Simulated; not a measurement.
Theory: DFT PBE, scalar-relativistic, plane waves, PAW. All cells share a 420 eV cutoff and Γ-centred k meshes spaced at most about 0.3 Å⁻¹ (about 0.25 or finer for metals, 2π included). No spin polarisation.

Temperature and zero-point effects are left out.

Question: Order these relaxed structures of Mg₃SiN by energy, lowest first, with the energy over the lowest of them.
A.

```xyz
5
Lattice="4.2510 0.0000 0.0000 0.0000 4.2510 0.0000 0.0000 0.0000 4.2510" Properties=species:S:1:pos:R:3 pbc="T T T"
Mg    2.1255    0.0000    2.1255
Mg    2.1255    2.1255    0.0000
Mg    0.0000    2.1255    2.1255
Si    0.0000    0.0000    0.0000
N     2.1255    2.1255    2.1255
```

B.

```xyz
5
Lattice="5.7400 0.0000 0.0000 0.0000 5.7400 0.0000 0.0000 0.0000 3.3382" Properties=species:S:1:pos:R:3 pbc="T T T"
Mg    0.0000    2.8700    0.0000
Mg    2.8700    0.0000    0.0000
Mg    0.0000    0.0000    0.0000
Si    2.8700    2.8700    1.6691
N     2.8700    2.8700    0.0000
```

C.

```xyz
5
Lattice="5.9230 0.0000 0.0000 -2.9615 5.1294 0.0000 0.0000 0.0000 3.4367" Properties=species:S:1:pos:R:3 pbc="T T T"
Mg    2.9615    0.0000    1.7183
Mg   -1.4807    2.5647    1.7183
Mg    1.4807    2.5647    1.7183
Si    0.0000    0.0000    1.7183
N     0.0000    0.0000    0.0000
```

Answer: A (0 meV/atom), C (729 meV/atom), B (816 meV/atom). Forms: A antiperovskite type, Pm-3m; C P6/mmm; B P4/mmm. Counting Mg or Si atoms around N (for each partner element, those within 1.25 times its shortest distance or 1.15 times the sum of covalent radii, where it is the nearest in units of that sum or under 1.3): A has N 6; C has N 2; B has N 2. All come from invented guesses.

Cells relaxed within their symmetry can be saddle points. Some structure types and database cells were kept out of the candidates from the start, so a known form may be missing.
